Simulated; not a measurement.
The calculation used an electronic-structure code, DFT PBE, scalar-relativistic, plane waves, PAW. Settings: cutoff 420 eV, Γ-centred meshes spaced at most about 0.3 Å⁻¹, and about 0.25 Å⁻¹ or finer for metals (2π included), Gaussian smearing. No spin polarisation.

All energies are static (0 K, no zero-point motion).

Compare these two cells of Ca₂SnO₃, each relaxed at this level.

A.

```yaml
crystal:
  lattice:
    - [5.29338, 0.00000, 0.00000]
    - [-2.64669, 4.58420, 0.00000]
    - [0.00000, 0.00000, 4.35627]
  atoms:
    - { symbol: Ca, position: [0.33333, 0.66667, 0.00000] }
    - { symbol: Ca, position: [0.66667, 0.33333, 0.00000] }
    - { symbol: Sn, position: [0.00000, 0.00000, 0.50000] }
    - { symbol: O, position: [0.00000, 0.00000, 0.00000] }
    - { symbol: O, position: [0.33333, 0.66667, 0.50000] }
    - { symbol: O, position: [0.66667, 0.33333, 0.50000] }
```

B.

```yaml
crystal:
  lattice:
    - [2.42763, -5.60541, 0.00000]
    - [2.42763, 5.60541, 0.00000]
    - [0.00000, 0.00000, 3.72765]
  atoms:
    - { symbol: Ca, position: [0.64632, 0.35368, 0.50000] }
    - { symbol: Ca, position: [0.35368, 0.64632, 0.50000] }
    - { symbol: Sn, position: [0.00000, 0.00000, 0.00000] }
    - { symbol: O, position: [0.50000, 0.50000, 0.00000] }
    - { symbol: O, position: [0.84492, 0.15508, 0.50000] }
    - { symbol: O, position: [0.15508, 0.84492, 0.50000] }
```

Task: Which is lower in energy, and by how much?

Result: B is lower, by 0.78 eV/atom. A has space group P6/mmm (No. 191), 17.6 Å³/atom and no gap on its mesh; B has space group Cmmm (No. 65), 16.9 Å³/atom and a gap of 0.71 eV. Counting O atoms around Ca and Sn (those within 1.25 times the shortest such distance or 1.15 times the sum of covalent radii, 1.27 where that leaves under three; a plus sign parts nearer from farther groups; the shortest distance is added where it exceeds 1.18 times the sum of covalent radii), A has Ca 2+3, Sn 2 and B has Ca 1+4, Sn 6 from 2.4 Å. The denser one is the lower, and pressure would at first widen the difference. In A, Ca has 2 O at 2.18 Å, 3 O at 3.06 Å and 3 Ca at 3.06 Å; Sn has 2 O at 2.18 Å; O on a site of symmetry 6/mmm has 2 Sn at 2.18 Å; 1 more site not described. In B, around Ca lie 1 O at 2.23 Å and 4 O at 2.43–2.48 Å; Sn is surrounded by 6 O at 2.43–2.55 Å; O on a site of symmetry mmm has 2 Sn at 2.43 Å and 4 Ca at 2.48 Å; 1 more site not described. Both come from invented guesses.

Kohn–Sham gaps at this level usually fall short of measured ones. The zero gap of P6/mmm may come from the functional, which often closes small gaps. Cells relaxed within their symmetry can be saddle points.
